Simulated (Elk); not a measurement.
# Eigenvalues along a path: a virtual crystal with nuclear charges 82.69

```
cell (Å)
  0.0000 2.4142 2.4142
  2.4142 0.0000 2.4142
  2.4142 2.4142 0.0000
atom  nuclear charge  fractional position
  1  82.69  0.0000 0.0000 0.0000
```

The cell is a prototype at a set volume, not relaxed; it needn't be the stable phase.

Level of theory: DFT with PBE, scalar-relativistic, in Elk 11.2.3 (with local patches); a Γ-centred 14×14×14 k mesh, Fermi–Dirac smearing of 0.082 eV, R·Kmax = 7.5, lmax = 8, sphere radii Z=82.69 2.60 bohr, no spin polarisation. all-electron APW+lo with Dirac cores.

This run: fcc structure.

Fractional nuclear charges stand for the mean of neighbouring elements (virtual-crystal approximation).

Spin–orbit coupling is left out of the bands (the Dirac cores keep it), which matters for the heavy atoms. Elk's basis wasn't converged run by run.

Path points, in fractions of the reciprocal vectors: Γ (0.000, 0.000, 0.000), X (0.500, 0.000, 0.500), U (0.625, 0.250, 0.625), K (0.375, 0.375, 0.750), L (0.500, 0.500, 0.500), W (0.500, 0.250, 0.750). The distance column jumps between branches of the path. Levels in eV from the Fermi level; bands 1 to 11, counted from the lowest band of the run. The gap is zero.

```
# k(1/Å) point b1 b2 b3 b4 b5 b6 b7 b8 b9 b10 b11
0.000 Γ -21.20 -21.20 -21.20 -21.08 -21.08 -13.75 6.39 6.39 6.39 9.61 10.78
0.186 - -21.21 -21.19 -21.19 -21.09 -21.07 -13.61 5.51 5.81 5.81 8.97 11.69
0.372 - -21.23 -21.15 -21.15 -21.10 -21.06 -13.21 3.84 4.62 4.62 8.01 10.14
0.558 - -21.25 -21.14 -21.10 -21.10 -21.04 -12.53 1.96 3.39 3.39 7.18 7.94
0.744 - -21.28 -21.18 -21.04 -21.04 -21.01 -11.61 -0.05 2.33 2.33 6.32 6.54
0.930 - -21.31 -21.22 -20.99 -20.99 -20.98 -10.49 -2.05 1.53 1.53 5.29 6.10
1.115 - -21.33 -21.25 -20.98 -20.95 -20.95 -9.32 -3.80 1.03 1.03 4.72 5.83
1.301 X -21.34 -21.24 -20.98 -20.93 -20.93 -8.68 -4.64 0.86 0.86 4.54 5.75
1.455 - -21.33 -21.23 -20.97 -20.93 -20.93 -8.67 -4.52 0.06 0.97 4.94 6.45
1.608 - -21.30 -21.21 -20.99 -20.97 -20.94 -8.67 -4.18 -1.33 1.29 5.29 8.39
1.761 U -21.27 -21.16 -21.02 -21.01 -20.97 -8.77 -3.63 -2.51 1.81 5.66 10.84
2.558 K -21.27 -21.16 -21.02 -21.01 -20.97 -8.77 -3.63 -2.51 1.81 5.66 10.84
2.731 - -21.24 -21.09 -21.07 -21.06 -21.00 -9.19 -3.17 -2.76 2.61 6.22 13.90
2.903 - -21.21 -21.13 -21.08 -21.04 -21.03 -9.99 -2.97 -1.66 3.58 6.97 13.60
3.076 - -21.19 -21.17 -21.10 -21.06 -21.01 -10.98 -2.07 -0.35 4.63 7.93 12.14
3.248 - -21.20 -21.17 -21.11 -21.11 -21.01 -11.92 -0.68 1.13 5.61 9.10 10.91
3.421 - -21.21 -21.16 -21.14 -21.09 -21.04 -12.70 1.09 2.75 6.27 9.96 10.51
3.594 - -21.20 -21.17 -21.17 -21.08 -21.06 -13.28 3.12 4.41 6.47 9.34 11.59
3.766 - -21.20 -21.19 -21.19 -21.08 -21.08 -13.63 5.19 5.82 6.43 9.26 11.26
3.939 Γ -21.20 -21.20 -21.20 -21.08 -21.08 -13.75 6.39 6.39 6.39 9.61 10.78
4.126 - -21.20 -21.19 -21.19 -21.08 -21.08 -13.61 4.81 6.21 6.21 9.16 11.51
4.314 - -21.20 -21.17 -21.17 -21.07 -21.07 -13.20 2.13 5.78 5.78 8.69 12.59
4.502 - -21.21 -21.17 -21.17 -21.05 -21.05 -12.52 -0.52 5.29 5.29 8.41 11.33
4.690 - -21.21 -21.18 -21.18 -21.01 -21.01 -11.61 -2.89 4.87 4.87 8.34 10.25
4.878 - -21.21 -21.19 -21.19 -20.98 -20.98 -10.64 -4.75 4.58 4.58 8.46 9.45
5.066 L -21.21 -21.19 -21.19 -20.97 -20.97 -10.12 -5.57 4.48 4.48 8.65 9.03
5.219 - -21.20 -21.19 -21.18 -20.98 -20.97 -10.05 -5.47 3.54 4.21 8.35 9.33
5.372 - -21.20 -21.19 -21.14 -21.00 -20.97 -9.84 -5.15 1.84 3.37 7.94 9.94
5.526 - -21.20 -21.17 -21.09 -21.04 -20.97 -9.51 -4.64 0.15 2.16 8.16 10.34
5.679 - -21.20 -21.16 -21.07 -21.05 -20.96 -9.11 -3.96 -1.29 0.87 8.79 10.79
5.832 - -21.19 -21.15 -21.11 -21.04 -20.94 -8.74 -3.18 -2.31 -0.31 9.63 11.35
5.986 W -21.18 -21.14 -21.14 -21.04 -20.93 -8.58 -2.69 -2.69 -0.93 10.24 11.81
6.148 - -21.22 -21.20 -21.06 -21.02 -20.93 -8.59 -3.51 -1.70 -0.75 8.76 9.70
6.311 - -21.28 -21.21 -21.00 -20.99 -20.92 -8.63 -4.13 -0.61 -0.23 6.81 7.83
6.474 - -21.33 -21.24 -20.98 -20.94 -20.93 -8.67 -4.51 0.39 0.46 5.24 6.37
6.636 X -21.34 -21.24 -20.98 -20.93 -20.93 -8.68 -4.64 0.86 0.86 4.54 5.75
```

The Elk run behind this needed 12 s of wall time on one thread of Intel Xeon 6975P-C (Granite Rapids). The command was `OMP_NUM_THREADS=1 elk`. The host was shared, so the time is rough.
